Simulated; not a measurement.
Single point with r2SCAN, no spin polarisation. Cutoff 500 eV, PAW datasets, 4×4×3 (shifted by 0.5, 0, 0 steps) k mesh, methfessel-paxton filling (width 0.021 eV).

Computed maps in the lattice plane spanned by a (left to right, 5.16 Å, 16 points from zero) and b (bottom to top, 5.07 Å, 15 points from zero), 91° apart, at height 0.477 along c. The fields are smooth PAW ones with compensation charges, not the true ones near nuclei.

Valence density. Digits on a logarithmic scale: 0 up to 0.03 e/Å³, each further digit a factor of 1.6, 9 from 1.3 e/Å³ up:
```
2334554433333332
2356787543333222
3469999754333222
3589999964333223
4589999964333333
4579999754333333
4457887544444444
4445555444456665
5444444344689986
5433333345799998
6433333345899999
5433222335799998
4332222234689986
3322222233456664
3223333333344443
```

ELF. Ten even steps from '0' (0.00) to '9' (0.35):
```
5676666766789997
6667777678778876
7677326769887766
7672001768887767
7672001768888877
8676225768889988
8767777577888778
7886666777766666
6899887777676576
6898877786740027
6898776786720007
6887666676740027
7876655567676577
8766665457767767
7567777656788898
```

Problem. The cell is BaIn$_{4}$. Which atoms lie within 0.2 Å of this plane, and where (fractions of a and b)?

Solution. In at (0.79, 0.27), In at (0.28, 0.69). The whole cell:
```
CELL_PARAMETERS angstrom
-0.05539 5.15505 0.18555
5.06353 -0.05539 0.15413
2.32138 2.32989 -5.83156
ATOMIC_POSITIONS crystal
In 0.79029 0.26632 0.47674
In 0.28258 0.69200 0.48775
In 0.39845 0.39814 0.20081
In 0.58694 0.61221 0.75614
Ba 0.98438 0.99493 0.01465
```

Origin: a known structure type with other elements, at an estimated volume, so it need not be a known compound. Caveats: the k mesh is coarse if the cell is a metal; atoms or cell far from equilibrium.

Time and hardware: the run behind this (5 atoms in its input) needed 1.9 min on one thread (processor not recorded). The command was `dft run input.yaml --threads 1 --pin off --max-ram 2560MiB --backend cpu --events-out ev --progress --plain --runs-dir out`. The program was a development build.
